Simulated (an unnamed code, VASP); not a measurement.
## One calculation of SiS2, two programs

Contents of POSCAR:

```
SiS2
1.0
    1.6410605768      0.9474667658      5.9858790394
   -1.6410605768      0.9474667658      5.9858790394
    0.0000000000     -1.8949335315      5.9858790394
Si S
1 2
Direct
    0.0000000000      0.0000000000      0.0000000000
    0.2602401182      0.2602401182      0.2602401182
    0.7397598818      0.7397598818      0.7397598818
```

File INCAR.step1:

```
SYSTEM = SiS2
  PREC = Accurate
  ENCUT = 520
  ISMEAR = 0
  SIGMA = 0.01
  LREAL = .FALSE.
  LASPH = .TRUE.
  NELM = 100
  NBANDS = 15
  GGA = PE
  ALGO = Normal
  EDIFF = 1E-4
  LWAVE = .TRUE.
  LCHARG = .FALSE.
```

The input INCAR.step2:

```
SYSTEM = SiS2
  PREC = Accurate
  ENCUT = 520
  EDIFF = 1E-7
  ISMEAR = 0
  SIGMA = 0.01
  LREAL = .FALSE.
  LASPH = .TRUE.
  NELM = 100
  ALGO = Normal
  ISIF = 2
  LWAVE = .FALSE.
  LCHARG = .TRUE.
  METAGGA = R2SCAN
  LMIXTAU = .TRUE.
  LELF = .TRUE.
  LVHAR = .TRUE.
  NBANDS = 15
  ISTART = 1
```

File KPOINTS:

```
regular mesh
0
G
  10 10 10
  0 0 0
```

Input for the unnamed code:

```yaml
crystal:
  lattice:
    - [1.6410605768, 0.9474667658, 5.9858790394]
    - [-1.6410605768, 0.9474667658, 5.9858790394]
    - [0.0, -1.8949335315, 5.9858790394]
  atoms:
    - { symbol: Si, position: [0.0, 0.0, 0.0] }
    - { symbol: S, position: [0.2602401182, 0.2602401182, 0.2602401182] }
    - { symbol: S, position: [0.7397598818, 0.7397598818, 0.7397598818] }
kpoints:
  mp_grid: { grid: [10, 10, 10] }
  band_path:
    path:
      - [0.0, 0.0, 0.0]
      - [0.5, 0.5, 0.5]
      - [0.8163254898, 0.1836745102, 0.5]
      - [0.5, -0.1836745102, 0.1836745102]
      - [0.5, 0.0, 0.0]
      - [0.3418372551, -0.3418372551, 0.0]
      - [0.6581627449, 0.0, 0.3418372551]
      - [0.5, 0.0, 0.5]
      - [0.226562, 0.369792, 0.369792]
      - [0.0, 0.5, 0.5]
    npoints: 1
hamiltonian:
  xc: r2scan
scf:
  occupations: { method: fixed }
  n_extra_bands: 4
output:
  forces: true
  stress: true
  eigenvalues: true
```

Change from the starting cell: uniaxial_z strain +0.9%.

Alike in both runs: task single point; functional r2SCAN; k mesh 10 × 10 × 10; no spin polarisation.

|  | VASP | unnamed code |
| --- | --- | --- |
| version | VASP 6.6.1 | unnamed code |
| potentials or method | VASP PAW PBE potentials, release 64 (Si, S) | plane waves, PAW |
| plane-wave cutoff (eV) | 520 | 500 |
| occupations | gaussian, width 0.01 eV | fixed |
| valence electrons in the cell | 16 | 16 |

|  | VASP | unnamed code | unnamed code less VASP |
| --- | --- | --- | --- |
| gap on the k mesh at the Fermi level (eV) | 1.59 | 1.60 | +0.005 |
| pressure (GPa) | 0.4 | 0.6 | +0.22 |
| largest component of the traceless stress (GPa) | 0.06 | 0.07 | +0.011 |
| rms of the force components (eV/Å) | 0.034 | 0.025 | -0.0097 |

Atom by atom the forces differ by 0.010 eV/Å (rms over components).

Caveats: the PAW data sets were made with another functional, which shifts forces and pressure a little (VASP). A k mesh can miss the band edges.

Time and hardware:

- unnamed code: 8.1 s of wall time on 4 threads (processor not recorded), started by `dft run input.yaml --threads 4 --pin off --max-ram 3686MiB --backend cpu --events-out ev --progress --plain --runs-dir out`.

Each time is that of a single run on a shared host, so it is rough. A run may also have computed things that aren't shown. The unnamed code was a development build.
